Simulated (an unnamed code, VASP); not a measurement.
## ReS2: VASP beside the unnamed code

One calculation is typed for both programs; each brings its own data sets. How far apart do they land? Of the first pair: The structure shown is the end of the unnamed-code relaxation below.

Main program and level: unnamed code; plane waves, with VASP 6.6.1 beside it; PBE.

## 1. The structure

The cell holds 3 atoms: 1 Re and 2 S. Cell: a = 3.313 Å, b = 3.313 Å, c = 30.000 Å, α = 90.0°, β = 90.0°, γ = 120.0°. Vacuum lies along c.

## 2. The unnamed code: relaxation, PBE

The unnamed code runs on its default PAW (the set named soft_2) files.

This run makes the geometry at which the two programs are then compared.

Contents of input.yaml:

```yaml
crystal:
  lattice:
    - [3.3128013483, 0.0, 0.0]
    - [-1.6564006741, 2.8689701253, 0.0]
    - [0.0, 0.0, 30.0]
  atoms:
    - { symbol: Re, position: [0.3333333333, 0.6666666667, 0.3333333333] }
    - { symbol: S, position: [0.6666666667, 0.3333333333, 0.3814202625] }
    - { symbol: S, position: [0.6666666667, 0.3333333333, 0.2852464042] }
  periodic: [true, true, false]
kpoints:
  mp_grid: { grid: [18, 18, 1] }
hamiltonian:
  xc: pbe
scf:
  occupations: { method: methfessel_paxton, width: 0.15 }
output:
  forces: true
  stress: true
  eigenvalues: true
  write_density: true
  write_potential: true
  elf: true
  volumetric_format: npy
relax:
  adjacent_minimum: "off"
  f_tol: 0.001
  max_steps: 60
  cell: { stress_2d_tol: 0.002 }
```

Started as:

```sh
dft run input.yaml --threads 8 --pin off --max-ram 14336MiB --backend cpu --events-out ev --progress --plain --runs-dir out
```

Numbers of over 12 decimals in the logs are rounded to 6 here.

Log:

```text
Engine: dft, aarch64-unknown-linux-gnu
Pseudopotentials: kind: paw
Pseudopotential: Re, paw, valence charge 15, recommended cutoff 420 eV (normal), Re.paw
Pseudopotential: S, paw, valence charge 6, recommended cutoff 420 eV (normal), S.paw
Functional definition: PBE
  parameter kappa = 0.804
  parameter beta = 0.066725
  exchange = pbe_x(kappa = kappa, mu = beta*pi^2/3)
  correlation = pbe_c(beta = beta)
Crystal: 3 atoms, lattice volume = 285.130 Å³
Basis set: ecut = 420 eV, 5657 PW (Γ), exchange–correlation on 48×48×432 points (8 copies of the dense FFT grid, shifted against one another)
Bands: 18, of which v1, the nominal top of the filled ones, is band 14 counted from 1 (13 counted from 0)
Symmetry: 12 space group operations
Space group: P-6m2 (ITA 187), of the structure as read, at distance tolerance 6.6e-5 Å
k-points: 37 of 324 (time reversal used)
Non-local potential: Re, projectors of the file, l = 0: 3, l = 1: 2, l = 2: 2, l = 3: 1
Non-local potential: S, projectors of the file, l = 0: 2, l = 1: 2, l = 2: 2
PAW form: soft (Blöchl's): semilocal exchange-correlation on the pseudo side does not see the compensation charge
PAW one-centre angular grid: Re, 590 points (default); XC on 64 Gauss nodes
PAW one-centre angular grid: S, 110 points (default); XC on 64 Gauss nodes
Initial density: superposition of atomic densities (neutral atoms: chi_scale 0, normalization atom), corrected by the library's trained network
Initial wavefunctions: pseudopotential atomic-orbital guess
Functional: x = pbe(κ = 0.804, μ = 0.219515), c = pbe(β = 0.066725)
SCF iter   1: F=—  HF=-12673.011704 eV  |F-HF|=—  |Δ(HF+E_count)|=         —  Δρ=5.11e-3  dr2=1.25e-1  ethr=1.77e-3  ⟨swp⟩=13.4  Hψ=6268  notcnv=0
preconditioner: auto → LDOS  [metal: Δε(μ)=0.059 eV  Ē_g=8.704 eV  σ=0.150 eV  W_gap=0.32  n_scr=16 (ndim 8)  ℏωp=9.6 eV  f_vac=0.772  D(μ)=2.32/eV (n_scr^D=10)  β→1.0]
SCF iter   2: F=—  HF=-12672.999036 eV  |F-HF|=—  |Δ(HF+E_count)|=   1.27e-2  S|Δr|=    0.00e0  Δρ=1.63e-3  dr2=3.94e-3  ethr=4.62e-4  ⟨swp⟩=2.9  Hψ=1502  notcnv=0
SCF iter   3: F=—  HF=-12672.999405 eV  |F-HF|=—  |Δ(HF+E_count)|=   3.69e-4  S|Δr|=    0.00e0  Δρ=6.44e-4  dr2=3.33e-3  ethr=1.46e-5  ⟨swp⟩=3.8  Hψ=1825  notcnv=0
SCF iter   4: F=—  HF=-12672.998932 eV  |F-HF|=—  |Δ(HF+E_count)|=   4.73e-4  S|Δr|=    0.00e0  Δρ=2.03e-4  dr2=9.53e-5  ethr=1.23e-5  ⟨swp⟩=2.5  Hψ=955  notcnv=0
SCF iter   5: F=—  HF=-12672.998839 eV  |F-HF|=—  |Δ(HF+E_count)|=   9.27e-5  S|Δr|=    0.00e0  Δρ=3.77e-5  dr2=2.44e-6  ethr=3.53e-7  ⟨swp⟩=3.3  Hψ=1407  notcnv=0
SCF iter   6: F=—  HF=-12672.998845 eV  |F-HF|=—  |Δ(HF+E_count)|=   6.25e-6  S|Δr|=    0.00e0  Δρ=8.38e-6  dr2=1.27e-7  ethr=9.02e-9  ⟨swp⟩=3.6  Hψ=1591  notcnv=0
iter 7 did not close the SCF: its close was put off until two iterations running show no level that it waits for move by more than its bar (scf_convergence_deferred on its scf_iter line)
SCF iter   7: F=-12672.998846 eV  HF=-12672.998846 eV  |F-HF|=3.61e-8  |Δ(HF+E_count)|=   4.04e-7  S|Δr|=    0.00e0  Δρ=2.52e-6  dr2=2.74e-8  ethr=3.70e-10  ⟨swp⟩=21.8  Hψ=8509  notcnv=0
iter 8 did not close the SCF: its close was put off until two iterations running show no level that it waits for move by more than its bar (scf_convergence_deferred on its scf_iter line)
SCF iter   8: F=-12672.998846 eV  HF=-12672.998846 eV  |F-HF|=1.99e-8  |Δ(HF+E_count)|=   2.91e-8  S|Δr|=    0.00e0  Δρ=7.00e-7  dr2=9.55e-10  ethr=1.01e-10  ⟨swp⟩=11.3  Hψ=5930  notcnv=0
SCF iter   9: F=-12672.998846 eV  HF=-12672.998846 eV  |F-HF|=1.70e-9  |Δ(HF+E_count)|=   1.86e-8  S|Δr|=    0.00e0  Δρ=1.43e-7  dr2=7.05e-11  ethr=3.54e-12  ⟨swp⟩=10.1  Hψ=5435  notcnv=0
SCF 1 converged in 9 iterations: F = -12672.998846 eV  dr2 = 7.05e-11
  greatest PAW one-centre occupation: 1.000 electrons in one spin orbital (limit 2), on the Re atom at site 0 (counted from 0), in its partial waves of l = 0
relax step   1: F+E_penalty+E_count = -12672.99884575 eV  Δ(F+E_penalty+E_count) = +0.000e0 eV  max|allowed force component| = 2.781e-3 eV/Å  Δτ_max = 0.0000 Å  P = +0.007 N/m  Ω = 285.130 Å³  fix = [c, alpha, beta]  reactions: c +0.000 N/m  (9 SCF iters, dr2 threshold 1.00e-7 eV, accepted)
[...]
relax step   3: F+E_penalty+E_count = -12672.99884416 eV  Δ(F+E_penalty+E_count) = -1.366e-6 eV  max|allowed force component| = 3.317e-5 eV/Å  Δτ_max = 0.0001 Å  P = +0.000 N/m  Ω = 285.180 Å³  energy of the carried Pulay correction = -2.739e-6 eV  fix = [c, alpha, beta]  reactions: c +0.000 N/m  (4 SCF iters, dr2 threshold 1.73e-10 eV, accepted)
[...]
relax step   4: F+E_penalty+E_count = -12672.99884731 eV  Δ(F+E_penalty+E_count) = -3.148e-6 eV  max|allowed force component| = 2.765e-5 eV/Å  Δτ_max = 0.0000 Å  P = +0.000 N/m  Ω = 285.180 Å³  fix = [c, alpha, beta]  reactions: c +0.000 N/m  stress off target by 1.83e-4 N/m on what of the cell is left free  SCF on the basis re-selected at this cell (its energy is not comparable with the rows above)  (9 SCF iters)
basis re-selected at this cell: Δ(F+E_penalty+E_count) = -3.148e-6 eV, ΔP = -0.000 N/m vs the last step (what re-selecting the basis moved, of the pressure what is left beyond the Pulay correction that the steps carried, after the strain that the cell walked since its last selection, with what the two solves' SCF thresholds leave and, on support functions, any second-order correction that the steps lacked; it is no m [...]
WARN: The output density's exchange-correlation potential varies sharply where the density is thin. Do not read a vacuum level from v_tot or v_xc, or from such a field of the output density. On a cell that repeats whose density bears no net charge and no dipole along the vacuum's axis use v_es (v_loc + v_h of the components); under efield.dipole_correction with no amplitude use v_es + v_field, which holds any externa [...]
SCF converged after 9 iterations
Stability not checked: this state was not tested for a lower state beside it, because cold or Methfessel-Paxton smearing, or corrected tetrahedra, fill the levels in a way that the test cannot read (fill_not_monotonic; see scf.lower_state_search)
Free energy (F): -12672.998847 eV
Harris-Foulkes:  -12672.998847 eV  (|F-HF|=9.09e-12)
Internal energy: -12672.995478 eV  (E = F + TS)
E sigma→0 (E₀):  -12672.998005 eV
Entropy (-TS):   -0.003370 eV (-1.123 meV/atom)
Fermi energy:    -4.092333 eV
--- Per-component energies (eV) ---
  E_band       = -662.064827
  E_kinetic    = 753.996175
  E_local      = -44765.042542  (includes V_loc(G=0)·N_el)
  E_nonlocal   = 107.457495
  E_hartree    = 21936.138809
  E_xc         = -596.862325
  E_vxc        = -477.313118  (∫ρ·V_xc dr)
  E_paw        = -9859.961899  (= ΣΔE_a)
  E_vpaw       = -153.440386  (= ΣTr[D̂ρ^β])
  E_aug_tail   = -0.000074  (compensation charges beyond the density's cutoff)
  E_ewald      = 19751.278884
  E_smearing   = -0.003370  (= −TS)
  E_closure    = 0.000000  (closes the sum)
  Σ components = -12672.998847   (vs F -12672.998847, Δ=0.00e0)
--- Forces (eV/Å), atoms counted from 1 ---
  atom   1  Re     0.00000000     0.00000000     0.00000000
  atom   2  S      0.00000000    -0.00000000     0.00002765
  atom   3  S      0.00000000    -0.00000000    -0.00002765
  max |Σ_I F_I| component: 9.25e-17 eV/Å
--- 2D stress c σ (N/m, compression-positive) ---
        0.000183      -0.000000       0.000000
       -0.000000       0.000183       0.000000
        0.000000       0.000000       0.000000
  P = ½ c Tr σ = 0.0002 N/m
--- Band table (eV; the first three rows and the last of 37) ---
  k-point 0: bands = [... 10 lower, -8.2393, -7.1837, -5.5924, -3.4877, -3.4877, -2.9498, -2.9498, -1.2370]
  k-point 1: bands = [... 10 lower, -8.3037, -7.0840, -5.6470, -3.5433, -3.3999, -3.0445, -3.0062, -1.0401]
  k-point 2: bands = [... 10 lower, -8.4771, -6.9241, -5.8201, -3.6318, -3.2411, -3.1612, -3.1597, -0.5721]
  k-point 36: bands = [... 10 lower, -8.8775, -7.7577, -6.3549, -5.3175, -2.5721, -2.3759, -1.3532, 0.7362]
--- Relaxed structure (3 steps of the walk, 3 accepted, 1 SCFs on fresh bases) ---
  F+E_penalty+E_count = -12672.99884731 eV   max|allowed force component| = 2.765e-5 eV/Å   (the final SCF, on the basis selected at the relaxed cell)
  cell:  # Å, volume = 285.1800 Å³
    - [3.313093, -2.8870031399861814e-11, 0.0]
    - [-1.656546, 2.869222, 0.0]
    - [0.0, 0.0, 30.0]
  atoms:
    - { symbol: Re, position: [0.333333, 0.666667, 0.333333] }
    - { symbol: S, position: [0.666667, 0.333333, 0.381411] }
    - { symbol: S, position: [0.666667, 0.333333, 0.285256] }
```

It took 12 s on 8 threads of Arm Neoverse V2, shared host; peak memory 0.78 GiB.

The column dr2 measures how far the density is from self-consistency, as an energy; F and HF (Harris–Foulkes) agree once it is small.

## 3. VASP: single point, PBE, relaxed cell, pair 1

The same cell, functional, mesh and smearing now go to VASP, with its own data sets.

Lines of VASP's logs that name or quote its potential files are left out.

Contents of INCAR:

```
SYSTEM = ReS2
PREC = Accurate
ENCUT = 520
EDIFF = 1E-06
NELM = 120
ISMEAR = 1
SIGMA = 0.15
LREAL = .FALSE.
ALGO = Normal
GGA = PE
NBANDS = 15
LASPH = .TRUE.
LORBIT = 11
LWAVE = .FALSE.
LCHARG = .FALSE.
ISIF = 2
LDIPOL = .TRUE.
IDIPOL = 3
DIPOL = 0.5 0.5 0.333
LVHAR = .TRUE.
GGA_COMPAT = .FALSE.
NELMDL = -8
KPAR = 2
```

Contents of POSCAR:

```
ReS2
1.0
    3.3130927299      0.0000000000      0.0000000000
   -1.6565463649      2.8692224692      0.0000000000
    0.0000000000      0.0000000000     30.0000000000
Re S
1 2
Direct
    0.3333333333      0.6666666667      0.3333333333
    0.6666666666      0.3333333334      0.3814109508
    0.6666666666      0.3333333334      0.2852557159
```

Contents of KPOINTS:

```
Automatic mesh
0
Gamma
18 18 1
0 0 0
```

Potentials, in the order of the species: Re and S (PBE family, release 64).

Started as:

```sh
mpirun -np 2 vasp_std
```

Log:

```text
[banner, memory and clock lines left out]
running    2 mpi-ranks, on    1 nodes
 distrk:  each k-point on    1 cores,    2 groups
 distr:  one band on    1 cores,    1 groups

 POSCAR found type information on POSCAR ReS
 POSCAR found :  2 types and       3 ions
 LDA part: xc-table for (Slater+PW92), standard interpolation
 POSCAR, INCAR and KPOINTS ok, starting setup
 FFT: planning ... GRIDC
 FFT: planning ... GRID_SOFT
 FFT: planning ... GRID
 WAVECAR not read
 entering main loop
       N       E                     dE             d eps       ncg     rms          rms(c)
DAV:   1     0.122065400254E+03    0.12207E+03   -0.60671E+03  1657   0.889E+02
DAV:   2    -0.939186451577E+01   -0.13146E+03   -0.12284E+03  2022   0.182E+02
DAV:   3    -0.222329493858E+02   -0.12841E+02   -0.12620E+02  1879   0.720E+01
DAV:   4    -0.225987184778E+02   -0.36577E+00   -0.35885E+00  1767   0.132E+01
DAV:   5    -0.226129407805E+02   -0.14222E-01   -0.13705E-01  1698   0.244E+00
DAV:   6    -0.226136570382E+02   -0.71626E-03   -0.71043E-03  1610   0.733E-01
DAV:   7    -0.226136872324E+02   -0.30194E-04   -0.30190E-04  1858   0.146E-01
DAV:   8    -0.226136880858E+02   -0.85342E-06   -0.85319E-06  1221   0.181E-02    0.332E+01
DAV:   9    -0.217295364940E+02    0.88415E+00   -0.47816E+00  2028   0.553E+01    0.116E+01
DAV:  10    -0.216177143153E+02    0.11182E+00   -0.21182E+00  1932   0.385E+01    0.993E+00
DAV:  11    -0.214432059203E+02    0.17451E+00   -0.31020E-01  1834   0.157E+01    0.131E+00
DAV:  12    -0.214400795821E+02    0.31263E-02   -0.53324E-02  1971   0.405E+00    0.315E-01
DAV:  13    -0.214392074965E+02    0.87209E-03   -0.42356E-03  1693   0.118E+00    0.119E-01
DAV:  14    -0.214391635772E+02    0.43919E-04   -0.20818E-04  1879   0.155E-01    0.883E-02
DAV:  15    -0.214391027444E+02    0.60833E-04   -0.74908E-05  1610   0.802E-02    0.403E-02
DAV:  16    -0.214390981506E+02    0.45938E-05   -0.77330E-05  1542   0.600E-02    0.970E-03
DAV:  17    -0.214391619646E+02   -0.63814E-04   -0.83747E-06  1597   0.461E-02    0.668E-03
DAV:  18    -0.214392449898E+02   -0.83025E-04   -0.13714E-05  1348   0.264E-02    0.559E-03
DAV:  19    -0.214392841255E+02   -0.39136E-04   -0.58252E-06  1397   0.130E-02    0.196E-03
DAV:  20    -0.214393168200E+02   -0.32694E-04   -0.16545E-06  1156   0.837E-03    0.158E-03
DAV:  21    -0.214393299955E+02   -0.13176E-04   -0.32580E-07  1231   0.517E-03    0.178E-03
DAV:  22    -0.214393388218E+02   -0.88263E-05   -0.20634E-07  1084   0.603E-03    0.775E-04
DAV:  23    -0.214393433341E+02   -0.45123E-05   -0.27325E-07  1142   0.368E-03    0.842E-04
DAV:  24    -0.214393439458E+02   -0.61174E-06   -0.30842E-08  1178   0.448E-03
   1 F= -.21439344E+02 E0= -.21438322E+02  d E =-.306676E-02
```

Parts of OUTCAR (step 3):

```text
ion  position               nearest neighbor table
   1  0.333  0.667  0.333-   3 2.40   3 2.40   3 2.40   2 2.40   2 2.40   2 2.40
   2  0.667  0.333  0.381-   1 2.40   1 2.40   1 2.40
   3  0.667  0.333  0.285-   1 2.40   1 2.40   1 2.40

  LATTYP: Found a hexagonal cell.
 ALAT       =     3.3130927299
 C/A-ratio  =     9.0549834990

 Subroutine GETGRP returns: Found 12 space group operations
 (whereof  6 operations were pure point group operations)

The static configuration has the point symmetry C_3v.
 The point group associated with its full space group is D_3h.

 Found     37 irreducible k-points:

   k-points           NKPTS =     37   k-points in BZ     NKDIM =     37   number of bands    NBANDS=     15

   dimension x,y,z NGX =    28 NGY =   28 NGZ =  224
   dimension x,y,z NGXF=    56 NGYF=   56 NGZF=  448

   ENCUT  =  520.0 eV  38.22 Ry    6.18 a.u.   6.16  6.16 55.78*2*pi/ulx,y,z

   NELECT =      19.0000    total number of electrons

 k-points in reciprocal lattice and weights: Automatic mesh
   0.00000000  0.00000000  0.00000000       0.003
   0.05555556  0.00000000  0.00000000       0.019
   0.11111111  0.00000000  0.00000000       0.019
   0.16666667  0.00000000  0.00000000       0.019
   0.22222222  0.00000000  0.00000000       0.019
   0.27777778  0.00000000  0.00000000       0.019
   0.33333333  0.00000000  0.00000000       0.019
   0.38888889  0.00000000  0.00000000       0.019
   0.44444444  0.00000000  0.00000000       0.019
[...]
0.33333333  0.27777778  0.00000000       0.037
   0.33333333  0.33333333  0.00000000       0.006

 dipolmoment           0.000000      0.000000      0.000004 electrons x Angstroem

 average (electrostatic) potential at core
       1 -50.5769       2 -95.2797       3 -95.2797

 E-fermi :  -1.9480

 k-point     1 :       0.0000    0.0000    0.0000
  band No.  band energies     occupation
    ...
      5      -7.3262      2.00000
      6      -6.0749      2.00000
      7      -6.0749      2.00000
      8      -5.0240      2.00000
      9      -3.4537      2.00000
     10      -1.3209     -0.00000
     11      -1.3209     -0.00000
     12      -0.7965     -0.00000
     13      -0.7965     -0.00000
     14       0.9829     -0.00000
    ...

 k-point     2 :       0.0556    0.0000    0.0000
  band No.  band energies     occupation
    ...
      5      -7.2824      2.00000
      6      -6.2193      2.00000
      7      -6.1394      2.00000
      8      -4.9251      2.00000
      9      -3.5079      2.00000
     10      -1.3770     -0.00000
     11      -1.2339     -0.00000
     12      -0.8913     -0.00000
     13      -0.8528     -0.00000
     14       1.1733      0.00000
    ...

 k-point     3 :       0.1111    0.0000    0.0000
  band No.  band energies     occupation
    ...
      5      -7.1541      2.00000
      6      -6.5360      2.00000
      7      -6.3132      2.00000
      8      -4.7678      2.00000
      9      -3.6797      2.00000
     10      -1.4664     -0.00005
     11      -1.0886     -0.00000
     12      -1.0062     -0.00000
     13      -0.9974     -0.00000
     14       1.6130      0.00000
    ...

  Total        0.1181659      0.1181659      0.0879350      0.0000000      0.0000000     -0.0000000
  in kB        0.6638709      0.6638709      0.4940298      0.0000000      0.0000000     -0.0000000
  external PRESSURE =       0.6072572 kB  Pullay stress =       0.0000000 kB

  energy-cutoff  :      520.00
  volume of cell :      285.18
      direct lattice vectors                 reciprocal lattice vectors
     3.313092730  0.000000000  0.000000000     0.301832783  0.174263239  0.000000000
    -1.656546365  2.869222469  0.000000000     0.000000000  0.348526477  0.000000000
     0.000000000  0.000000000 30.000000000     0.000000000  0.000000000  0.033333333

 POSITION                                       TOTAL-FORCE (eV/Angst)
 -----------------------------------------------------------------------------------
     -0.00000      1.91281     10.00000        -0.000000      0.000000     -0.000000
      1.65655      0.95641     11.44233         0.000000     -0.000000      0.040624
      1.65655      0.95641      8.55767         0.000000     -0.000000     -0.040624
 -----------------------------------------------------------------------------------
    total drift:                                0.000000     -0.000000      0.000024

  FREE ENERGIE OF THE ION-ELECTRON SYSTEM (eV)
  ---------------------------------------------------
  free  energy   TOTEN  =       -21.4393439458 eV

  energy  without entropy=      -21.4362771823  energy(sigma->0) =      -21.43832169

 vacuum level on the upper side and lower side of the slab         2.129         2.129

 total charge
# of ion       s       p       d       tot
------------------------------------------
    1        0.528   0.578   4.891   5.997
    2        1.355   2.327   0.000   3.681
    3        1.355   2.327   0.000   3.681
--------------------------------------------------
tot          3.237   5.232   4.891  13.359

[... 3 further parts left out ...]
```

This run has no spin polarisation, so a moment on Re, if there is one, isn't seen. Its electron count is odd, so without a moment it is a metal by construction. The data set Re keeps the semicore shell frozen, which is cheaper and a little less accurate.

## 4. Comparison

Known differences besides the potentials themselves: the unnamed code cuts the interaction across the vacuum, VASP repeats the sheet with a dipole correction (LDIPOL); the data sets hold 27 valence electrons in the unnamed code (on its default PAW (the set named soft_2) files) and 19 in VASP; the cutoff is 420 eV in the unnamed code and 520 eV in VASP. Total energies have different zeros and are not compared.

The largest component of a force difference here is 41 meV/Å. Where the cell holds vacuum, a pressure given here is an average over it and none of the material.

## 5. What the set-up changes

Further runs change the set-up of one program: the unnamed code's method, potentials or start, or VASP's data sets, cutoff or form of LDA. The table gives that difference for each run.

| run | r.m.s. force difference (meV/Å) |
| --- | --- |
| as above | 19 |
| VASP with the data sets Re_sv_GW and S and a cutoff of 420 eV | 7.6 |

## 6. The unnamed code: relaxation, PBE

The two programs are compared at the cell with which this relaxation starts, whose forces are those of its first step.

The structure compared here is the start of the unnamed-code relaxation; VASP solves that cell, so the two are compared at the walk's first step.

input.yaml, the sections that differ from step 2:

```yaml
crystal:
  lattice:
    - [3.17, 0.0, 0.0]
    - [-1.585, 2.7453, 0.0]
    - [0.0, 0.0, 20.0]
  atoms:
    - { symbol: Re, position: [0.333333, 0.666667, 0.5] }
    - { symbol: S, position: [0.666667, 0.333333, 0.5775] }
    - { symbol: S, position: [0.666667, 0.333333, 0.4225] }
  periodic: [true, true, false]
kpoints:
  mp_grid: { grid: [15, 15, 1] }
scf:
  occupations: { method: gaussian, width: 0.1 }
relax:
  adjacent_minimum: "off"
  f_tol: 0.005
  max_steps: 80
  cell: { stress_2d_tol: 0.02 }
# hamiltonian, output: as in step 2
```

Started as:

```sh
dft run input.yaml --threads 8 --pin off --max-ram 14336MiB --backend cpu --events-out ev --progress --plain --runs-dir out
```

Log:

```text
[...]
--- Band table (eV; the first three rows and the last of 27) ---
[...]
--- Relaxed structure (7 steps of the walk, 7 accepted, 1 SCFs on fresh bases) ---
[...]
cell:  # Å, volume = 285.1298 Å³
    - [3.312801, 0.0, 0]
    - [-1.656401, 2.868970, 0]
    - [0, 0, 30.0]
  atoms:
    - { symbol: Re, position: [0.333333, 0.666667, 0.333333] }
    - { symbol: S, position: [0.666667, 0.333333, 0.381420] }
    - { symbol: S, position: [0.666667, 0.333333, 0.285246] }
[key lines of the parts left out:]
SCF converged after 7 iterations
Free energy (F): -12673.004813 eV
Fermi energy:    -4.099361 eV
P = ½ c Tr σ = 0.0137 N/m
```

Wall time 16 s (8 threads of Arm Neoverse V2, shared host); peak memory 0.75 GiB.

(Continued in part 2 of 2.)

[Lines on the potential files, build, host, timing and source positions are cut from VASP's logs without a mark.]

[Logs are printed without paths, hosts, clocks, repeated set-up lines and the standing remarks that a program may print on its own settings, such as how far it seeks lower states.]

[Hosts, paths, dates, database ids (printed as entryN), source tags and the programs' standing remarks are cut or masked in the printed files.]

[VASP runs that did not converge can be left out without a line of their own.]
